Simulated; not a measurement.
Structures of KHf₃: which is lowest?

Plane-wave DFT with scalar-relativistic PAW potentials, cutoff 420 eV, Γ-centred meshes chosen by cell and gap, Gaussian smearing with energies taken to zero width. Every cell was relaxed (cell and atoms) in a run of its own, within the symmetry of its start. Functional: PBE.

Relaxed structures (starts from databases or built by putting these elements on another compound's sites):
A. Fm-3m, 4 atoms in the computed cell, a = 7.385 Å; sites (symmetry × multiplicity) K m-3m × 4, Hf -43m × 8 + m-3m × 4; start: built
B. Pm-3m, 4 atoms in the computed cell, a = 4.646 Å; sites (symmetry × multiplicity) K m-3m × 1, Hf 4/mm.m × 3; start: built

Task: Rank them by energy. Could pressure change the order?

Result:
| structure | group | E − E(lowest) (meV/atom) | V (Å³/atom) | gap on mesh (eV) |
| --- | --- | --- | --- | --- |
| B | Pm-3m | 0.0 | 25.08 | 0.00 |
| A | Fm-3m | 95 | 25.17 | 0.00 |

B is lowest, 95 meV/atom under A. The lowest is also the densest of these, so pressure wouldn't bring one of the others in at first order. Other structures may lie lower than all of these, and vibrations aren't counted.

Spin-orbit coupling is left out, which matters for the bands of heavy elements.

Of two timed runs behind this (PBE cell relaxation; inputs of 4 atoms), the shorter needed 55 s of wall time and the longer 68 s, on one thread of Arm Neoverse V1. Launch command: `dft run input.yaml --threads 1 --pin off --max-ram 2560MiB --backend cpu --events-out ev --progress --plain --runs-dir out`. The hosts were shared, so the times are rough. The program was a development build.
